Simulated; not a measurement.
## Sb3C: from a trial structure to a relaxed crystal

The calculation used DFT PBE, scalar-relativistic, plane waves, PAW. Cutoff 420 eV, Γ-centred k mesh, Gaussian smearing, no spin polarisation in the final step.

Sb3C was placed on the anti-ReO3 structure type (Pm-3m, No. 221), with C in place of Re, Sb in place of O, at a guessed volume.

```
CELL_PARAMETERS angstrom
4.86525 0.00000 0.00000
0.00000 4.86525 0.00000
0.00000 0.00000 4.86525
ATOMIC_POSITIONS crystal
Sb 0.50000 0.00000 0.00000
Sb 0.00000 0.50000 0.00000
Sb 0.00000 0.00000 0.50000
C 0.00000 0.00000 0.00000
```

Cell and atoms relax at zero pressure; the relaxation can't lower the symmetry of the start.

Energies over the elements count from the elements' standard structures at the same level, with no empirical corrections.

**Question.** What does it relax into?

**Answer.** It keeps Pm-3m (No. 221). The result has the ReO3 structure. Conventional cell: a = 4.827 Å. Around Sb lie 2 C at 2.41 Å; around C lie 6 Sb at 2.41 Å.

```xyz
4
Lattice="4.8273 0.0000 0.0000 0.0000 4.8273 0.0000 0.0000 0.0000 4.8273" Properties=species:S:1:pos:R:3 pbc="T T T"
Sb    2.4137    0.0000    0.0000
Sb    0.0000    2.4137    0.0000
Sb    0.0000    0.0000    2.4137
C     0.0000    0.0000    0.0000
```

**Question.** What are its volume, energy, density and gap?

**Answer.** The volume per atom is 28.12 Å³. The density is 5.57 g/cm³, the energy over the elements is 1.30 eV/atom and the gap on the 10×10×10 mesh is 0 eV (a metal).

The final run used a 10×10×10 mesh on its 4-atom cell and 0.10 eV smearing. For metals, differences of a few meV/atom aren't resolved. Spin–orbit coupling is left out. Symmetry constrained the relaxation, so the result can be a saddle point.

Timing: 4 timed runs behind this (inputs of 2 to 4 atoms) took 2.5 to 84 s of wall time each, on one thread (processor not recorded). Among them: PBE single point, 4.8 s; PBE cell relaxation, 84 s. Launch command of the longest: `dft run input.yaml --threads 1 --pin off --max-ram 2560MiB --backend cpu --events-out ev --progress --plain --runs-dir out`. Each time covers all that its run computed. The program was a development build.
